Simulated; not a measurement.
A 12-atom cell of Zr3SiO8 built on tetragonal HfO2 (relaxed group Pmm2) (it has left that coordination): an output whose functional has been blanked. The geometry is the r2SCAN minimum.

```xyz
12
Lattice="3.4240 0.0000 0.0000 0.0000 7.1514 0.0000 0.0000 0.0000 5.4102" Properties=species:S:1:pos:R:3 pbc="T T T"
Zr    1.7120    1.8455    2.6265
Si    0.0000    0.0000    0.1517
O     1.7120    0.0000    2.1631
O     0.0000    1.5315    0.8742
O     0.0000    1.8896    3.6750
O     1.7120    0.0000    4.9282
Zr    1.7120    5.3059    2.6265
Zr    0.0000    3.5757   -0.1602
O     1.7120    3.5757    1.4114
O     0.0000    5.6199    0.8742
O     0.0000    5.2618    3.6750
O     1.7120    3.5757    4.2051
```

```
scf.n_extra_bands = 14 over 88 filled bands (N_el = 88.0): the run solves 102 bands
Crystal: 12 atoms, lattice volume = 132.475 Å³
Basis set: ecut = 420 eV, 2599 PW (Γ)
Symmetry: 4 space group operations + 4 with time reversal
Magnetic group: BNS 25.58 (UNI 156)
k-points: 60 of 192 (time reversal used)
SCF converged after 11 iterations
Free energy (F): -17745.570221 eV
Fermi energy:    10.316406 eV
--- Per-component energies (eV) ---
  E_band       = -262.294134
  E_kinetic    = 2464.561030
  E_local      = -4565.366336
  E_nonlocal   = 633.496400
  E_hartree    = 1557.981529
  E_xc         = -1139.302946
  E_vxc        = -1384.687005
  E_paw        = -10639.651814
  E_vpaw       = -526.287796
  E_ewald      = -6057.308045
--- Forces (eV/Å), atoms counted from 1 ---
  atom   1  Zr      0.00000      0.09059    -0.02191
  atom   2  Si      0.00000      0.00000    -0.12815
  atom   3  O       0.00000      0.00000    -0.05295
  atom   4  O       0.00000      0.29797      0.10517
  atom   5  O       0.00000    -0.04633      0.09143
  atom   6  O       0.00000      0.00000    -0.17789
  atom   7  Zr      0.00000    -0.09059    -0.02191
  atom   8  Zr      0.00000      0.00000      0.07567
  atom   9  O       0.00000      0.00000    -0.02515
  atom  10  O       0.00000    -0.29797      0.10517
  atom  11  O       0.00000      0.04633      0.09143
  atom  12  O       0.00000      0.00000    -0.04098
--- Stress (GPa, compression-positive) ---
        4.649104       0.000000       0.000000
        0.000000       4.837873       0.000000
        0.000000       0.000000       3.981983
  P = ⅓ Tr σ = 4.4897 GPa (44.897 kbar)
--- Band table (eV; the first three rows and the last of 60) ---
  k-point 0: bands = […, 9.0730, 9.0730, 9.6254, 9.6254, 9.9243, 9.9243, 10.3016, 10.3016, 13.1877, 13.1877, 14.1314, 14.1314, 14.3657, 14.3657, …]
  k-point 1: bands = […, 9.2772, 9.2772, 9.6361, 9.6361, 9.9306, 9.9306, 10.0807, 10.0807, 13.2823, 13.2823, 14.1492, 14.1492, 14.3589, 14.3589, …]
  k-point 2: bands = […, 9.3284, 9.3284, 9.6462, 9.6462, 9.6574, 9.6574, 9.9490, 9.9490, 13.4491, 13.4491, 14.1894, 14.1894, 14.3704, 14.3704, …]
  k-point 59: bands = […, 8.9408, 8.9408, 9.2984, 9.2984, 9.8370, 9.8370, 9.9170, 9.9170, 14.3872, 14.3872, 14.5334, 14.5334, 14.9019, 14.9019, …]
```

Levels at the listed points, from bands.tsv (eV from the Fermi energy, bands near the gap, counted from 0):
```tsv
# k_distance	band_78	band_79	band_80	band_81	band_82	band_83	band_84	band_85	band_86	band_87	band_88	band_89	band_90	band_91	band_92	band_93	band_94	band_95
# fermi_ev = 10.316406
# [0, 0, 0] at k_distance = 0.000000
# [0.5, 0, 0] at k_distance = 0.917526
# [0.5, 0.5, 0] at k_distance = 1.356823
# [0, 0.5, 0] at k_distance = 2.274349
# [0, 0, 0.5] at k_distance = 3.002478
# [0.5, 0, 0.5] at k_distance = 3.920004
# [0.5, 0.5, 0.5] at k_distance = 4.359301
# [0, 0.5, 0.5] at k_distance = 5.276827
# levels_relative_to = fermi_ev
0.000	-1.295	-1.295	-1.243	-1.243	-0.691	-0.691	-0.392	-0.392	-0.015	-0.015	2.871	2.871	3.815	3.815	4.049	4.049	4.428	4.428
0.918	-1.317	-1.317	-1.242	-1.242	-0.634	-0.634	-0.574	-0.574	-0.165	-0.165	4.241	4.241	4.284	4.284	4.465	4.465	4.593	4.593
1.357	-1.182	-1.182	-0.768	-0.768	-0.506	-0.506	-0.481	-0.481	-0.178	-0.178	4.217	4.217	4.299	4.299	4.407	4.407	4.661	4.661
2.274	-1.275	-1.275	-1.158	-1.158	-1.071	-1.071	-0.704	-0.704	0.000	0.000	3.592	3.592	3.603	3.603	3.978	3.978	4.670	4.670
3.002	-1.477	-1.477	-1.012	-1.012	-0.874	-0.874	-0.661	-0.661	-0.356	-0.356	3.216	3.216	3.897	3.897	4.053	4.053	4.500	4.500
3.920	-1.481	-1.481	-1.313	-1.313	-0.759	-0.759	-0.624	-0.624	-0.244	-0.244	4.082	4.082	4.317	4.317	4.497	4.497	4.618	4.618
4.359	-1.404	-1.404	-1.376	-1.376	-1.018	-1.018	-0.479	-0.479	-0.399	-0.399	4.071	4.071	4.217	4.217	4.585	4.585	4.911	4.911
5.277	-1.496	-1.496	-1.341	-1.341	-0.984	-0.984	-0.573	-0.573	-0.494	-0.494	3.665	3.665	3.865	3.865	3.889	3.889	4.342	4.342
```
In order the rows are Γ, X, S, Y, Z, U, R, T.

Q: Which functional gave these numbers?
A. PBE+SOC
B. HSE06+SOC
C. r2SCAN+SOC
D. PBE

A: A. PBE+SOC. There is no exchange loop, so no exact exchange. The compression on the r2SCAN cell fits PBE, which tends to larger cells. Each band holds one electron and the count is doubled, so the run is non-collinear with spin-orbit coupling. The PBE+SOC gap is indirect, 2.87 eV (Y to Γ), below the direct gap of 2.89 eV at Γ. Least and direct gap differ so little that the kind isn't settled. Within one family of functionals the choice rests on the size of the gap and stress, not on a line of the log.

Wall time 8.6 s on 1 × NVIDIA H100 80GB HBM3 with 2 threads of AMD EPYC 7R13 Processor (Zen 3) (shared host), load about 1.6 per core; peak host memory 1.8 GiB.

No magnetic order. The prototype was imposed, so other structures may be more stable.
